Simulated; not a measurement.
Level of theory: DFT PBE, scalar-relativistic, plane waves, PAW. All cells share a 420 eV cutoff and Γ-centred k meshes spaced at most about 0.3 Å⁻¹ (about 0.25 or finer for metals, 2π included). No spin polarisation.

Each guess is relaxed in cell and atoms at zero pressure, on a coarse mesh first where it starts far from rest and then on a converged one. The steps can't lower the symmetry of the start, but it can rise. Energies are static (0 K, no zero-point motion).

Two unrelaxed guesses for HfCl4F:

Guess 1.

```xyz
6
Lattice="3.4038 0.0000 0.0000 -1.7019 2.9478 0.0000 0.0000 0.0000 13.4093" Properties=species:S:1:pos:R:3 pbc="T T T"
Hf    0.0000    1.9652    6.7047
Cl    0.0000    0.0000    1.6209
Cl    1.7019    0.9826    5.0099
Cl    1.7019    0.9826    8.3995
Cl    0.0000    0.0000   11.7884
F     0.0000    1.9652    0.0000
```

Guess 2.

```xyz
6
Lattice="5.0607 0.0000 0.0000 0.0000 5.0607 0.0000 0.0000 0.0000 7.1363" Properties=species:S:1:pos:R:3 pbc="T T T"
Hf    0.0000    0.0000    0.0000
Cl    2.5303    0.0000    5.3453
Cl    0.0000    2.5303    1.7909
Cl    2.5303    0.0000    1.7909
Cl    0.0000    2.5303    5.3453
F     2.5303    2.5303    3.5681
```

Question: Where do they end, and which end is lower?

Answer: Guess 2 ends lower, by 0.70 eV/atom. Guess 1: P-6m2 at 22.4 Å³/atom → P-6m2 at 20.9 Å³/atom; Guess 2: P4/mmm at 30.5 Å³/atom → P4/mmm at 22.4 Å³/atom. Counting Cl or F atoms around Hf (for each partner element, those within 1.25 times its shortest distance or 1.15 times the sum of covalent radii, where it is the nearest in units of that sum or under 1.3), the end of guess 1 has Hf 6 and the end of guess 2 has Hf 8. End of guess 1. Conventional cell: a = 3.315 Å, c = 13.154 Å. Hf is surrounded by 6 Cl at 2.57 Å; around Cl on its first site lie 3 F at 2.64 Å (long contacts); F has 6 Cl at 2.64 Å and 6 F at 3.32 Å (long contacts); 1 more site not described. End of guess 2. Conventional cell: a = 4.318 Å, c = 7.192 Å. Hf has 8 Cl at 2.63 Å; Cl is surrounded by 2 Hf at 2.63 Å, 2 F at 3.00 Å and 5 Cl at 3.02–3.05 Å; F is surrounded by 8 Cl at 3.00 Å (long contacts).

Ends held by symmetry can be saddle points. Weakly bound directions are ill-defined at this level, which has no dispersion term (P4/mmm, P-6m2), and this can change margins and order among such cells. These runs have no spin–orbit coupling, which can matter for Hf. In P4/mmm, P-6m2 an odd number of electrons in the primitive cell allows no gap without spin; a larger cell or a magnetic state could open one. A magnetic state wasn't ruled out in cells without spin, among them P4/mmm, P-6m2.
